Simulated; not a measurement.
## KVF3: single run

The input file (plane waves):

```yaml
crystal:
  lattice:
    - [7.82490346, 0.0, 0.0]
    - [0.0, 7.82490346, 0.0]
    - [0.0, 0.0, 7.82490346]
  atoms:
    - { symbol: V, position: [0.0, 0.0, 0.0], spin: 2.3 }
    - { symbol: F, position: [0.5, 0.0, 0.0] }
    - { symbol: F, position: [0.0, 0.5, 0.0] }
    - { symbol: F, position: [0.0, 0.0, 0.5] }
    - { symbol: K, position: [0.5, 0.5, 0.5] }
kpoints:
  mp_grid: { grid: [4, 4, 4], shift: [0, 0, 0] }
magnetization:
  spin_polarized: true
scf:
  occupations: { method: fermi_dirac, width: 0.0122 }
  max_iter: 60
hamiltonian:
  pseudopotentials: { kind: paw }
  xc: pbe
  hubbard:
    projectors: all-electron-ortho-atomic
    sites: [{ species: V, l: d, u_eff: 4.66 }]
basis:
  ecutwfc: 420
output:
  forces: true
  stress: true
  eigenvalues: true
```

Launch command:

```bash
dft run input.yaml --threads 1 --pin off --max-ram 2560MiB --backend cpu --events-out ev --progress --plain --runs-dir out
```

Origin of the cell: a known structure type with other elements, at an estimated volume, so it need not be a known compound.

Output (shortened):

```
V: projections on atomic orbitals take those of the free atom [Ne] 3s2 3p6 3d3 4s2, of charge +0.00 (hamiltonian.pseudopotentials.projection_atoms); the dataset's partial waves leave at most […]
F: projections on atomic orbitals take those of the free atom [He] 2s2 2p5, of charge +0.00 (hamiltonian.pseudopotentials.projection_atoms); the dataset's partial waves leave at most 1.6e-8 o […]
K: projections on atomic orbitals take those of the free atom [Ne] 3s2 3p6 4s1, of charge +0.00 (hamiltonian.pseudopotentials.projection_atoms); the dataset's partial waves leave at most 2.3e […]
Pseudopotentials: kind: paw
Pseudopotential: V, paw, valence charge 13, recommended cutoff 420 eV (normal), V.paw
Pseudopotential: F, paw, valence charge 7, recommended cutoff 420 eV (normal), F.paw
Pseudopotential: K, paw, valence charge 9, recommended cutoff 420 eV (normal), K.paw
Functional definition: PBE
  exchange = pbe_x(kappa = kappa, mu = beta*pi^2/3)
  correlation = pbe_c(beta = beta)
Crystal: 5 atoms, lattice volume = 479.112 Å³
Basis set: ecut = 420 eV, 9315 PW (Γ), exchange–correlation on 108×108×108 points (8 copies of the dense FFT grid, shifted against one another)
[… 11 lines left out …]
Starting moments: Σ|m| = 2.3 μB on 1 of 5 sites
Functional: x = pbe(κ = 0.804, μ = 0.219515), c = pbe(β = 0.066725)
SCF iter   1: F=—  HF=-6914.486130 eV  Δρ=1.82e-1  dr2=7.65e2  dr2_m=4.35e0  M=0.240 μB ∫|m|=0.270 μB
SCF iter   2: F=—  HF=-6901.147096 eV  Δρ=1.04e-1  dr2=1.74e2  dr2_m=2.04e0  M=0.873 μB ∫|m|=0.873 μB  defer=1
SCF iter   3: F=—  HF=-6874.115640 eV  Δρ=7.32e-2  dr2=9.59e1  dr2_m=1.08e0  M=0.199 μB ∫|m|=0.208 μB  defer=28
SCF iter   4: F=—  HF=-6862.376577 eV  Δρ=4.65e-2  dr2=7.00e0  dr2_m=5.30e0  M=3.000 μB ∫|m|=3.706 μB  defer=23
[… 14 lines left out …]
SCF iter  19: F=—  HF=-6865.844511 eV  Δρ=4.18e-5  dr2=1.44e-5  dr2_m=1.76e-6  M=3.000 μB ∫|m|=4.412 μB  defer=10
SCF iter  20: F=—  HF=-6865.844510 eV  Δρ=9.91e-6  dr2=7.26e-7  dr2_m=1.27e-7  M=3.000 μB ∫|m|=4.410 μB  defer=10
SCF iter  21: F=—  HF=-6865.844510 eV  Δρ=4.68e-6  dr2=1.63e-7  dr2_m=2.39e-8  M=3.000 μB ∫|m|=4.410 μB  defer=10
SCF iter  22: F=-6865.844510 eV  HF=-6865.844510 eV  Δρ=1.52e-6  dr2=2.12e-8  dr2_m=2.23e-9  M=3.000 μB ∫|m|=4.410 μB
Error: SIGTERM received: cancelled ahead of the end of the searches for a lower state and the checks behind the self-consistent cycle: the result that stood is reported, with what was made of […]
SCF converged after 22 iterations
Magnetization: 3.0000 μB (23.0000 up, 20.0000 down)
Absolute magnetization: 4.4098 μB (∫|ρ↑−ρ↓|, with the PAW one-centre terms)
Spin contamination: 0.4811 ħ² per cell (⟨S²⟩ above its minimum at these occupations)
Per-site moments (μB) at R_I (Å): [(3.415577, 1.613886), (-0.228112, 1.613886), (-0.228112, 1.613886), (-0.228112, 1.613886), (0.000655, 2.282380)]
Free energy (F): -6865.844510 eV
Harris-Foulkes:  -6865.844510 eV  (|F-HF|=1.70e-8)
Internal energy: -6865.842032 eV  (E = F + TS)
[… 22 lines left out …]
  atom   2  F      0.000000    -0.000000    -0.000000
  atom   3  F      0.000000    -0.000000    -0.000000
  atom   4  F      0.000000     0.000000     0.000000
  atom   5  K      0.000000    -0.000000     0.000000
  max |Σ_I F_I| component: 0.0 eV/Å
--- Stress (GPa, compression-positive) ---
       -1.759803      -0.000000       0.000000
        0.000000      -1.759803       0.000000
        0.000000       0.000000      -1.759803
  P = ⅓ Tr σ = -1.7598 GPa (-17.598 kbar)
Occupation matrices written to <dir>
```

Problem. What is wrong with this input?

Solution. It holds a lattice typed in bohr: `crystal.lattice` scaled. The run was cut off at its time limit.

It ran for 4.3 min on 1 thread of Arm Neoverse V1, on a shared host, peak memory 1.4 GiB, from the program's own first density.
